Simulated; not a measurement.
The calculation used an electronic-structure code, DFT PBE, scalar-relativistic, plane waves, PAW. Settings: cutoff 420 eV, Γ-centred meshes spaced at most about 0.3 Å⁻¹, and about 0.25 Å⁻¹ or finer for metals (2π included), Gaussian smearing. No spin polarisation.

Temperature and zero-point effects are left out.

Compare these two cells of Pd2PtS3, each relaxed at this level.

A.

```cif
data_structure
_symmetry_space_group_name_H-M 'R-3m:H'
_symmetry_Int_Tables_number 166
_cell_length_a 6.7760
_cell_length_b 6.7760
_cell_length_c 8.7615
_cell_angle_alpha 90.000
_cell_angle_beta 90.000
_cell_angle_gamma 120.000
_cell_volume 348.38
loop_
_atom_site_label
_atom_site_type_symbol
_atom_site_symmetry_multiplicity
_atom_site_Wyckoff_symbol
_atom_site_fract_x
_atom_site_fract_y
_atom_site_fract_z
_atom_site_occupancy
Pd1 Pd 6 c 0.33333 0.66667 0.33779 1
Pt1 Pt 3 a 0.00000 0.00000 0.00000 1
S1 S 9 d 0.83333 0.16667 0.16667 1
```

B.

```cif
data_structure
_symmetry_space_group_name_H-M 'I4/mmm'
_symmetry_Int_Tables_number 139
_cell_length_a 4.8045
_cell_length_b 4.8045
_cell_length_c 9.2314
_cell_angle_alpha 90.000
_cell_angle_beta 90.000
_cell_angle_gamma 90.000
_cell_volume 213.09
loop_
_atom_site_label
_atom_site_type_symbol
_atom_site_symmetry_multiplicity
_atom_site_Wyckoff_symbol
_atom_site_fract_x
_atom_site_fract_y
_atom_site_fract_z
_atom_site_occupancy
Pd1 Pd 4 d 0.00000 0.50000 0.25000 1
Pt1 Pt 2 b 0.50000 0.50000 0.00000 1
S1 S 4 c 0.00000 0.50000 0.00000 1
S2 S 2 a 0.00000 0.00000 0.00000 1
```

Question: Which form is favoured at zero pressure, and by what margin per atom?

Answer: B is lower, by 55 meV/atom. A has space group R-3m (No. 166), 19.4 Å³/atom and no gap on its mesh; B has space group I4/mmm (No. 139), 17.8 Å³/atom and no gap. Counting S atoms around Pd and Pt (those within 1.25 times the shortest such distance or 1.15 times the sum of covalent radii), A has Pd 3, Pt 6 and B has Pd 2, Pt 4. B holds S–S nets (shortest 2.40 Å); in A the shortest S–S distance is 3.39 Å. The denser one is the lower, and pressure would at first widen the difference. Even the lower one lies +0.24 eV/atom against the reference forms of the elements (uncorrected), so neither is stable at this level. In A, around Pd lie 3 S at 2.42 Å, 1 Pt at 2.88 Å and 1 Pd at 3.00 Å; Pt is surrounded by 6 S at 2.44 Å and 2 Pd at 2.88 Å; S has 2 Pd at 2.42 Å and 2 Pt at 2.44 Å. In B, Pd is surrounded by 2 S at 2.31 Å; Pt is surrounded by 4 S at 2.40 Å; S on a site of symmetry mmm has 2 Pd at 2.31 Å, 2 Pt at 2.40 Å and 2 S at 2.40 Å; 1 more site not described. Both come from invented guesses. The lowest form computed isn't among them: it has Pd and Pt ordered on caesium chloride sites, space group P4/mmm (No. 123), 15.1 Å³/atom and lies 53 meV/atom below the best shown.

These runs have no spin–orbit coupling, which can matter for Pt. Cells relaxed within their symmetry can be saddle points. Some candidate types were left out of the draw beforehand, so a known form may be missing.
